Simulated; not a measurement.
**Calculated with an electronic-structure code: Li2S, settings compared**

Launch command:

```bash
dft run input.yaml --threads 1 --pin off --max-ram 2560MiB --backend cpu --events-out ev --progress --plain --runs-dir out
```

Input:

```yaml
crystal:
  lattice:
    - [0.0, 2.886514, 2.886514]
    - [2.886514, 0.0, 2.886514]
    - [2.886514, 2.886514, 0.0]
  atoms:
    - { symbol: Li, position: [0.25, 0.25, 0.25] }
    - { symbol: Li, position: [0.75, 0.75, 0.75] }
    - { symbol: S, position: [0.0, 0.0, 0.0] }
  symmetry: { tolerance: 0.0003 }
kpoints:
  mp_grid: { grid: [5, 5, 5], shift: [0, 0, 0] }
magnetization:
  spin_polarized: false
scf:
  occupations: { method: fermi_dirac, width: 0.0115 }
hamiltonian:
  pseudopotentials: { kind: paw }
  xc: pbe
basis:
  ecutwfc: 420
output:
  forces: true
  stress: true
  eigenvalues: true
relax:
  max_steps: 40
  cell: {}
```

Origin of the cell: a known structure type with other elements, at an estimated volume, so it need not be a known compound.

Output of this run (shortened):

```
Pseudopotentials: kind: paw
Pseudopotential: Li, paw, valence charge 3, recommended cutoff 420 eV (normal), Li.paw
Pseudopotential: S, paw, valence charge 6, recommended cutoff 420 eV (normal), S.paw
Functional definition: PBE
  exchange = pbe_x(kappa = kappa, mu = beta*pi^2/3)
  correlation = pbe_c(beta = beta)
Crystal: 3 atoms, lattice volume = 48.101 Å³
Basis set: ecut = 420 eV, 941 PW (Γ), exchange–correlation on 60×60×60 points (8 copies of the dense FFT grid, shifted against one another)
Bands: 10, of which v1, the nominal top of the filled ones, is band 6 counted from 1 (5 counted from 0)
Symmetry: 48 space group operations
Space group: Fm-3m (ITA 225), of the structure as read, at distance tolerance 1.1e-3 Å
k-points: 10 of 125
[… 4 lines left out …]
Initial density: superposition of atomic densities (neutral atoms: chi_scale 0, normalization atom), corrected by the library's trained network
Functional: x = pbe(κ = 0.804, μ = 0.219515), c = pbe(β = 0.066725)
SCF iter   1: F=—  HF=-1315.498071 eV  Δρ=3.90e-4  dr2=9.21e-5
SCF iter   2: F=—  HF=-1315.497955 eV  Δρ=3.57e-4  dr2=9.97e-5
SCF iter   3: F=—  HF=-1315.497935 eV  Δρ=1.72e-4  dr2=1.89e-5
SCF iter   4: F=—  HF=-1315.497940 eV  Δρ=7.13e-5  dr2=8.79e-7
SCF iter   5: F=—  HF=-1315.497956 eV  Δρ=1.06e-4  dr2=8.80e-6
SCF iter   6: F=—  HF=-1315.497954 eV  Δρ=5.99e-5  dr2=2.79e-6
SCF iter   7: F=-1315.497953 eV  HF=-1315.497953 eV  Δρ=9.82e-6  dr2=7.44e-8
relax step   1: F+E_penalty+E_count = -1315.497953 eV  Δ(F+E_penalty+E_count) = +0.000e0 eV  max|allowed force component| = 9.252e-18 eV/Å  Δτ_max = 0.0000 Å  P = -1.329 GPa  Ω = 48.101 Å³  ( […]
relax step   2: F+E_penalty+E_count = -1315.504290 eV  Δ(F+E_penalty+E_count) = -6.337e-3 eV  max|allowed force component| = 6.785e-17 eV/Å  Δτ_max = 0.0000 Å  P = -0.445 GPa  Ω = 46.970 Å³ […]
relax step   3: F+E_penalty+E_count = -1315.505030 eV  Δ(F+E_penalty+E_count) = -7.405e-4 eV  max|allowed force component| = 4.510e-17 eV/Å  Δτ_max = 0.0000 Å  P = +0.023 GPa  Ω = 46.421 Å³ […]
relax step   4: F+E_penalty+E_count = -1315.505007 eV  Δ(F+E_penalty+E_count) = +2.319e-5 eV  max|allowed force component| = 6.168e-17 eV/Å  Δτ_max = 0.0000 Å  P = +0.024 GPa  Ω = 46.421 Å³  stress off target by 2.36e-2 GPa […]
SCF 4 converged in 4 iterations: F = -1315.505007 eV  dr2 = 1.79e-11
basis re-selected at this cell: Δ(F+E_penalty+E_count) = +2.319e-5 eV, ΔP = +0.001 GPa vs the last step (what re-selecting the basis moved, of the pressure what is left beyond the Pulay corre […]
SCF converged after 4 iterations
Free energy (F): -1315.505007 eV
Harris-Foulkes:  -1315.505007 eV  (|F-HF|=6.55e-11)
Internal energy: -1315.505007 eV  (E = F + TS)
E sigma→0 (E₀):  -1315.505007 eV
Fermi energy:    4.148991 eV
--- Per-component energies (eV) ---
  E_band       = -178.138251
  E_kinetic    = 152.626614
  E_local      = -369.610278  (includes V_loc(G=0)·N_el)
  E_nonlocal   = -38.087115
  E_hartree    = 112.318376
  E_xc         = -120.184461
  E_vxc        = -117.203555  (∫ρ·V_xc dr)
  E_paw        = -642.493661  (= ΣΔE_a)
  E_vpaw       = -30.500718  (= ΣTr[D̂ρ^β])
  E_aug_tail   = 0.000050  (compensation charges beyond the density's cutoff)
  E_ewald      = -410.074531
  E_smearing   = -0.000000  (= −TS)
  Σ components = -1315.505007   (vs F -1315.505007, Δ=0.00e0)
--- Forces (eV/Å), atoms counted from 1 ---
  atom   1  Li    -0.000000     0.000000     0.000000
  atom   2  Li     0.000000    -0.000000    -0.000000
  atom   3  S     -0.000000     0.000000     0.000000
  max |Σ_I F_I| component: 2.31e-17 eV/Å
--- Stress (GPa, compression-positive) ---
        0.023566      -0.000000      -0.000000
       -0.000000       0.023566      -0.000000
       -0.000000      -0.000000       0.023566
  P = ⅓ Tr σ = 0.0236 GPa (0.236 kbar)
--- Relaxed structure (3 steps of the walk, 3 accepted, 1 SCFs on fresh bases) ---
  F+E_penalty+E_count = -1315.505007 eV   max|allowed force component| = 6.168e-17 eV/Å   (the final SCF, on the basis selected at the relaxed cell)
  cell:  # Å, volume = 46.4211 Å³
    - [0.0, 2.852518, 2.852518]
    - [2.852518, 0.0, 2.852518]
    - [2.852518, 2.852518, 0.0]
  atoms:
    - { symbol: Li, position: [0.25, 0.25, 0.25] }
    - { symbol: Li, position: [0.75, 0.75, 0.75] }
    - { symbol: S, position: [0.0, 0.0, 0.0] }
```

The same input was run again with these changes:

1. `scf.algorithm` default → density_mixing; `scf.convergence.dr2_threshold` default → 0.0001
2. `hamiltonian.pseudopotentials` { kind: paw } → { kind: paw, source: jth }; `scf.mixing.preconditioner` default → resta
3. `scf.n_extra_bands` default → 1; `basis.ecutwfc` 420 → "700 eV"
4. `scf.occupations.width` 0.0115 → default; `scf.occupations.method` fermi_dirac → tetrahedron_uncorrected

```tsv
run	end	SCF iterations	volume (Å³/atom)	max force component (eV/Å)	gap on mesh (eV)	moment (μB)	ΔE(σ→0) (meV/atom)
base	converged	18	15.47	0.000	3.68	–	0
1	converged	13	15.47	0.000	3.68	–	0.00
2	converged	30	15.54	0.000	3.68	–	–
3	converged	17	15.47	0.000	3.68	–	-0.20
4	converged	18	15.47	0.000	3.68	–	0.00
```

Energies are compared only where functional, datasets, charge and starting cell are the same.

Caveats of the base run: the relaxation held the start's symmetry, so the end may be a saddle point.

Run 1: the SCF threshold is loose for forces.
Run 2: the cutoff lies below the datasets' advice.
Run 4: forces and stress under tetrahedra may miss the slope of the energy.

The base run took 2.9 s of wall time on 1 CPU thread(s) of a shared host, from the program's own first density.
